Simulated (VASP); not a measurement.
HgS: relaxation of cell and atoms with r2SCAN

Crystal: HgS.

```xyz
2
Lattice="0.0000 2.7816 2.7816 2.7816 0.0000 2.7816 2.7816 2.7816 0.0000" Properties=species:S:1:pos:R:3 pbc="T T T"
Hg    0.0000    0.0000    0.0000
S     2.7816    2.7816    2.7816
```

The cell was built by a generator and needn't be a form met in nature.

| Item | Value |
| --- | --- |
| Program | VASP 6.6.1 |
| Task | relaxation of cell and atoms |
| Functional | r2SCAN |
| Potentials or basis | VASP PAW PBE potentials, release 64 (Hg, S) |
| Cutoff | 600 eV |
| k mesh | 8 × 8 × 8 |
| Occupations | fermi-dirac, width 0.02 eV |
| Spin | no spin polarisation |
| Dipole correction | no |
| Further INCAR settings | ALGO = Normal; EDIFF = 1e-06; IBRION = 2; EDIFFG = -0.005; NSW = 80; ISIF = 3 |

| Item | Value |
| --- | --- |
| Relaxed volume | 21.11 Å³/atom |
| Relaxed cell | a = 3.908 Å, b = 3.908 Å, c = 3.908 Å, α = 60.00°, β = 60.00°, γ = 60.00° |
| Space group after relaxing (to 0.05 Å) | Fm-3m (No. 225) |
| Energy gained by relaxing | 1.9 meV/atom |
| Ionic steps | 3 |
| Pressure after relaxing | 0.0 GPa |
| Band gap on the k mesh | none (metal or under the smearing width) |

The path:
```tsv
step	energy change (eV)	largest force (eV/Å)	pressure (GPa)	volume (Å³)
1	0.0000	0.0000	-1.43	43.04
2	-0.0030	0.0000	0.69	41.86
3	-0.0038	0.0000	0.00	42.22
```

Final structure:
```xyz
2
Lattice="0.0000 2.7637 2.7637 2.7637 0.0000 2.7637 2.7637 2.7637 0.0000" Properties=species:S:1:pos:R:3 pbc="T T T"
Hg    0.0000    0.0000    0.0000
S     2.7637    2.7637    2.7637
```

Levels at points of the mesh, in eV from the Fermi level:
```
           k point  band 6  band 7  band 8  band 9  band 10  band 11  band 12  band 13
(0.00, 0.00, 0.00)   -6.50   -1.35   -1.35   -1.35    -0.44    10.13    10.13    10.13
(0.50, 0.00, 0.00)   -6.16   -5.07    0.13    0.13     3.60     5.32     6.04     6.04
(0.50, 0.50, 0.00)   -5.37   -4.62   -2.65   -2.65    -1.47     7.06     9.87    11.50
```

Wall time 110 s on 1 thread of Intel(R) Xeon(R) Platinum 8488C (Sapphire Rapids), on a shared host, peak memory 0.21 GiB.

Caveat: the PAW data sets were made with another functional, which shifts forces and pressure a little. The run has no spin-orbit coupling, so splittings on Hg are missing.
